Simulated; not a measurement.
# CsAu: relaxing the cell moves the phonons

CsAu in the CsCl structure, in a typed cell, not relaxed.

```
Cs Au
1.0
     4.35000    0.00000    0.00000
     0.00000    4.35000    0.00000
     0.00000    0.00000    4.35000
Cs Au
1 1
Direct
  0.00000 0.00000 0.00000
  0.50000 0.50000 0.50000
```

Method (development build): PBE; all-electron PAW datasets (no frozen core) at 290 eV; k mesh 4×4×4; fixed occupations; no spin. Harmonic phonons by linear response, frequencies in cm⁻¹, imaginary ones marked i; at Γ the three translations are left out and no LO–TO term is added.

Caveats: coarse k mesh; the program warns that the mesh is coarse for the field response.

At 41.16 Å³ an atom it gives top Γ mode (cm⁻¹) 47; lowest mode at q = [0.5, 0.5, 0.5] (cm⁻¹) 30; top mode at q = [0.5, 0.5, 0.5] (cm⁻¹) 55; mean ε∞ 4.82; mean Born charge of Cs (e) 1.28.

Problem. Now relax cell and atoms with PBE and repeat. What volume and frequencies result?

Solution. 
```
        cell  cutoff (eV)  volume (Å³/atom)  top Γ mode (cm⁻¹)  lowest mode at q = [0.5, 0.5, 0.5] (cm⁻¹)  top mode at q = [0.5, 0.5, 0.5] (cm⁻¹)  mean ε∞  mean Born charge of Cs (e)
relaxed cell          290             42.01                 45                                         29                                      53     4.71                        1.28
```

From these two points, −d ln ω / d ln V for the top Γ mode is about 2.5.
